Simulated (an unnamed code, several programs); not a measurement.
Rb2ClF as one 4-atom ordering (R-3m) on the rocksalt lattice, relaxed with r2SCAN in the unnamed code (plane waves, PAW): it is trigonal, R-3m (No. 166); conventional cell a = 4.295 Å, c = 21.400 Å, 28.49 Å³ an atom. F is surrounded by 6 Rb at 2.90 Å; Cl is surrounded by 6 Rb at 3.23 Å; Rb is surrounded by 3 F at 2.90 Å and 3 Cl at 3.23 Å. The cell was then scaled with its shape and fractional coordinates held, which makes it stiffer than a relaxed compression. The structure was generated, not taken from experiment, and needn't be the ground state; spin polarisation is off.

```csv
V (Å³/atom),E (meV/atom)
26.782,7.89
28.491,0.00
29.346,1.77
30.201,6.52
```

(1) Pass a cubic E = c₀ + c₁u + c₂u² + c₃u³, with u = V − 28.705 Å³, through these points.

(2) Where is the minimum, and what bulk modulus follows?

(3) Predict the energy and the pressure at the withheld volume, 27.637 Å³.

Answers

(1) c₀ = 0.13, c₁ = +1.116, c₂ = 2.359, c₃ = -0.1666 (meV and Å³).

(2) dE/du = 0 at u = -0.231, so V₀ = 28.47 Å³. B = V₀ d²E/dV² = 28.47 × (2c₂ + 6c₃u) = 28.47 × 4.948 = 141 meV/Å³, and 1 meV/Å³ is 0.16022 GPa: 23 GPa. A third-order Birch-Murnaghan fit to all five points gives 28.47 Å³ and 22 GPa.

(3) With u = -1.068: E ≈ 1.83 meV and P = −dE/dV ≈ +0.72 GPa. The run gives 1.80 meV and, from its stress, +0.71 GPa.

Run times: 5 of the runs behind this (r2SCAN single point; inputs of 4 atoms) took 6.4 to 7 s of wall time each (median 6.8 s), on 2 threads of Arm Neoverse V1. Launch command: `dft run input.yaml --threads 2 --pin off --max-ram 2764MiB --backend cpu --events-out ev --progress --plain --runs-dir out`. The hosts were shared, so the times are rough. The unnamed code was a development build.
